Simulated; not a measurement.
All numbers below come from DFT PBE, scalar-relativistic, plane waves, PAW. All cells share a 420 eV cutoff and Γ-centred k meshes spaced at most about 0.3 Å⁻¹ (about 0.25 or finer for metals, 2π included). Spin is collinear.

These are static total energies at zero pressure.

Two forms of GdTa3O were relaxed alike.

A. (parallel moments up to 7.0 μB)

Space group Pm-3m (No. 221). a = 4.422 Å, b = 4.422 Å, c = 4.422 Å, α = 90.00°, β = 90.00°, γ = 90.00°
```csv
atom,site,symmetry,x,y,z
Gd,1a,m-3m,0.0000,0.0000,0.0000
Ta,3c,4/mm.m,0.5000,0.5000,0.0000
O,1b,m-3m,0.5000,0.5000,0.5000
```

B. (parallel moments up to 6.7 μB)

Space group P-6m2 (No. 187). a = 3.732 Å, b = 3.732 Å, c = 9.231 Å, α = 90.00°, β = 90.00°, γ = 120.00°
| atom | site | symmetry | x | y | z |
| --- | --- | --- | --- | --- | --- |
| Gd | 1a | -6m2 | 0.0000 | 0.0000 | 0.0000 |
| Ta | 2i | 3m. | 0.6667 | 0.3333 | 0.3329 |
| Ta | 1b | -6m2 | 0.0000 | 0.0000 | 0.5000 |
| O | 1c | -6m2 | 0.3333 | 0.6667 | 0.0000 |

Task: Which would you expect to be lower, and how large is the difference?

Result: A is lower, by 291 meV/atom. A has the antiperovskite type, space group Pm-3m (No. 221), 17.3 Å³/atom and no gap on its mesh; B has space group P-6m2 (No. 187), 22.3 Å³/atom and no gap. Counting Gd or Ta atoms around O (for each partner element, those within 1.25 times its shortest distance or 1.15 times the sum of covalent radii, where it is the nearest in units of that sum or under 1.3), A has O 6 and B has O 3. The denser one is the lower, and pressure would at first widen the difference. Both come from invented guesses.

Spin–orbit coupling, which can matter for Ta, is left out. The 4f shell of Gd is treated without a Hubbard U, which places its levels poorly. The magnetic state reached may not be the lowest. Cells relaxed within their symmetry can be saddle points. Some types were kept out of the candidates beforehand, so the set may lack a known form.
